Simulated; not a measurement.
## Settings compared: CsWF6

The command:

```bash
dft run input.yaml --threads 1 --pin off --max-ram 2560MiB --backend cpu --events-out ev --progress --plain --runs-dir out
```

Input:

```yaml
crystal:
  lattice:
    - [3.952682, 2.282086, 2.731423]
    - [-3.952682, 2.282086, 2.731423]
    - [0.0, -4.564163, 2.731423]
  atoms:
    - { symbol: F, position: [0.1926, 0.9201, 0.2905] }
    - { symbol: F, position: [0.2905, 0.1926, 0.9201] }
    - { symbol: F, position: [0.9201, 0.2905, 0.1926] }
    - { symbol: F, position: [0.8074, 0.0799, 0.7095] }
    - { symbol: F, position: [0.7095, 0.8074, 0.0799] }
    - { symbol: F, position: [0.0799, 0.7095, 0.8074] }
    - { symbol: W, position: [0.0, 0.0, 0.0] }
    - { symbol: Cs, position: [0.5, 0.5, 0.5] }
  symmetry: { tolerance: 0.0003 }
kpoints:
  mp_grid: { grid: [4, 4, 4], shift: [0, 0, 0] }
magnetization:
  spin_polarized: false
scf:
  occupations: { method: fermi_dirac, width: 0.024 }
hamiltonian:
  pseudopotentials: { kind: paw }
  xc: pbe
basis:
  ecutwfc: 420
output:
  forces: true
  stress: true
  eigenvalues: true
  write_density: true
  write_potential: true
  elf: true
  volumetric_format: npy
```

Origin of the cell: a known structure type with other elements, at an estimated volume, so it need not be a known compound.

Output of this run (shortened):

```
Warning: crystal.lattice misses the space group found at crystal.symmetry.tolerance 3.0e-4 in a digit that the deck types, which is why this is a warning: making the lattice exact moves one o […]
Pseudopotentials: kind: paw
Pseudopotential: F, paw, valence charge 7, recommended cutoff 420 eV (normal), F.paw
Pseudopotential: W, paw, valence charge 14, recommended cutoff 420 eV (normal), W.paw
Pseudopotential: Cs, paw, valence charge 9, recommended cutoff 420 eV (normal), Cs.paw
Functional definition: PBE
  exchange = pbe_x(kappa = kappa, mu = beta*pi^2/3)
  correlation = pbe_c(beta = beta)
Crystal: 8 atoms, lattice volume = 147.830 Å³
Basis set: ecut = 420 eV, 2853 PW (Γ), exchange–correlation on 72×72×72 points (8 copies of the dense FFT grid, shifted against one another)
Bands: 41, of which v1, the nominal top of the filled ones, is band 33 counted from 1 (32 counted from 0)
Symmetry: 6 space group operations
[… 8 lines left out …]
Initial density: superposition of atomic densities (neutral atoms: chi_scale 0, normalization atom), corrected by the library's trained network
Functional: x = pbe(κ = 0.804, μ = 0.219515), c = pbe(β = 0.066725)
SCF iter   1: F=—  HF=-20910.807530 eV  Δρ=2.98e-3  dr2=6.40e-3  defer=2
SCF iter   2: F=—  HF=-20910.815337 eV  Δρ=9.13e-3  dr2=5.37e-2  defer=17
SCF iter   3: F=—  HF=-20910.808644 eV  Δρ=1.08e-3  dr2=1.71e-3  defer=17
SCF iter   4: F=—  HF=-20910.808572 eV  Δρ=7.72e-4  dr2=1.22e-3  defer=17
SCF iter   5: F=—  HF=-20910.808485 eV  Δρ=6.02e-4  dr2=8.01e-4  defer=17
SCF iter   6: F=—  HF=-20910.808348 eV  Δρ=2.78e-4  dr2=1.33e-4  defer=17
SCF iter   7: F=—  HF=-20910.808321 eV  Δρ=8.64e-5  dr2=6.42e-6  defer=17
SCF iter   8: F=—  HF=-20910.808372 eV  Δρ=1.24e-5  dr2=1.41e-7  defer=17
SCF iter   9: F=-20910.808372 eV  HF=-20910.808372 eV  Δρ=8.40e-6  dr2=5.29e-8
SCF 1 converged in 9 iterations: F = -20910.808372 eV  dr2 = 5.29e-8
SCF converged after 9 iterations
Free energy (F): -20910.808372 eV
Harris-Foulkes:  -20910.808372 eV  (|F-HF|=2.76e-8)
Internal energy: -20910.754379 eV  (E = F + TS)
E sigma→0 (E₀):  -20910.781375 eV
Entropy (-TS):   -0.053993 eV (-6.749 meV/atom)
Fermi energy:    6.150807 eV
--- Per-component energies (eV) ---
  E_band       = -676.666534
  E_kinetic    = 1829.716214
  E_local      = -6668.815996  (includes V_loc(G=0)·N_el)
  E_nonlocal   = 469.803113
  E_hartree    = 2604.529317
  E_xc         = -917.752332
  E_vxc        = -975.517990  (∫ρ·V_xc dr)
  E_paw        = -14831.647112  (= ΣΔE_a)
  E_vpaw       = -540.912734  (= ΣTr[D̂ρ^β])
  E_aug_tail   = 0.012418  (compensation charges beyond the density's cutoff)
  E_ewald      = -3396.600002
  E_smearing   = -0.053993  (= −TS)
  Σ components = -20910.808372   (vs F -20910.808372, Δ=0.00e0)
--- Forces (eV/Å), atoms counted from 1 ---
  atom   1  F      0.732112    -0.720714     0.708601
  atom   2  F      0.258100     0.994385     0.708600
  atom   3  F     -0.990213    -0.273671     0.708600
  atom   4  F     -0.732112     0.720714    -0.708601
  atom   5  F     -0.258100    -0.994385    -0.708600
  atom   6  F      0.990213     0.273671    -0.708600
  atom   7  W     -0.000000     0.000000     0.000000
  atom   8  Cs     0.000000     0.000000     0.000000
  max |Σ_I F_I| component: 3.33e-16 eV/Å
--- Stress (GPa, compression-positive) ---
        6.025823      -0.000000       0.000000
        0.000000       6.025823      -0.000000
       -0.000000      -0.000000       5.841560
  P = ⅓ Tr σ = 5.9644 GPa (59.644 kbar)
```

The same input was run again with these changes:

1. `scf.occupations.method` fermi_dirac → gaussian; `scf.occupations.width` 0.024 → 0.1
2. `magnetization` { spin_polarized: false } → { spin_polarized: true } (starts: ferro); `scf.mixing.algorithm` default → msr1; `scf.mixing.beta` default → 0.1; `scf.mixing.ndim` default → 2; `basis.ecutwfc` 420 → "22.0 Ry"; typed moments: F1 2, F2 2, F3 3, F4 2, F5 2, F6 2, W7 1, Cs8 3
3. `scf.algorithm` default → direct_min
4. `hamiltonian.hubbard` default → { sites: [{ species: F, l: f, u_eff: 30.0 }] }; `scf.max_iter` default → 60

```json
{"run": "base", "end": "converged", "SCF iterations": "9", "P (GPa)": "5.96", "max force component (eV/Å)": "0.994", "gap on mesh (eV)": "–", "moment (μB)": "–", "ΔE(σ→0) (meV/atom)": "0"}
{"run": "1", "end": "converged", "SCF iterations": "8", "P (GPa)": "5.99", "max force component (eV/Å)": "0.994", "gap on mesh (eV)": "–", "moment (μB)": "–", "ΔE(σ→0) (meV/atom)": "-1.79"}
{"run": "2", "end": "converged", "SCF iterations": "67", "P (GPa)": "5.49", "max force component (eV/Å)": "0.998", "gap on mesh (eV)": "none", "moment (μB)": "1.00", "ΔE(σ→0) (meV/atom)": "478.48"}
{"run": "3", "end": "converged", "SCF iterations": "7", "P (GPa)": "5.96", "max force component (eV/Å)": "0.994", "gap on mesh (eV)": "–", "moment (μB)": "–", "ΔE(σ→0) (meV/atom)": "0.00"}
{"run": "4", "end": "input refused", "SCF iterations": "0", "P (GPa)": "–", "max force component (eV/Å)": "–", "gap on mesh (eV)": "–", "moment (μB)": "–", "ΔE(σ→0) (meV/atom)": "–"}
```

Energies are compared only where functional, datasets, charge and starting cell are the same.

Not properties of the system: run 2 (too coarse or loose: `basis.ecutwfc` = "22.0 Ry").

Caveats of the base run: no moments, though an odd count or open d shells may carry them; no spin-orbit coupling, though heavy elements are present.

Run 2: a starting moment was lost; one start, so the magnetic state may not be the lowest; the cutoff lies below the datasets' advice; typed moments were cut to what the open shells hold.

The base run ran for 3.7 s on 1 thread of Intel(R) Xeon(R) 6975P-C (Granite Rapids), on a shared host, peak memory 0.48 GiB, from the program's own first density.
